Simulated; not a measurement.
# Ni, A15: geometry optimisation

The calculation used DFT, PBE, plane waves (420 eV) with PAW, scalar-relativistic.

k-point mesh 6×6×6, Fermi-Dirac smearing 0.1 eV, no spin polarisation. Cell and atoms relax.

Starting structure:

```yaml
crystal:
  lattice:
    - [4.4398105893, 0.0, 0.0]
    - [0.0, 4.4398105893, 0.0]
    - [0.0, 0.0, 4.4398105893]
  atoms:
    - { symbol: Ni, position: [0.0, 0.0, 0.0] }
    - { symbol: Ni, position: [0.5, 0.5, 0.5] }
    - { symbol: Ni, position: [0.25, 0.0, 0.5] }
    - { symbol: Ni, position: [0.75, 0.0, 0.5] }
    - { symbol: Ni, position: [0.5, 0.25, 0.0] }
    - { symbol: Ni, position: [0.5, 0.75, 0.0] }
    - { symbol: Ni, position: [0.0, 0.5, 0.25] }
    - { symbol: Ni, position: [0.0, 0.5, 0.75] }
hamiltonian:
  xc: pbe
  pseudopotentials:
    kind: paw
    paw:
      Ni: "pseudopotentials/Ni.paw"
basis:
  ecutwfc: 420
  fft_grid_basis: typed
kpoints:
  mp_grid: { grid: [6, 6, 6], shift: [0, 0, 0] }
magnetization:
  spin_polarized: false
scf:
  occupations: { method: fermi_dirac, width: 0.1 }
relax:
  max_steps: 60
  f_tol: 0.01
  cell: {}
```

Task: What cell does the relaxation end in?

Result: Pm-3n with a = 4.462 Å; 11.10 Å³ per atom against 10.94 at the start (1.5 %).

Task: How much energy does the relaxation gain?

Result: 1.5 meV per atom.

Spin polarisation is off here; a magnetic state may lie lower.

Time and hardware: the PBE relaxation behind this (8 atoms in its input) took 31 s (wall time) on 2 threads (processor not recorded). The program was a development build.
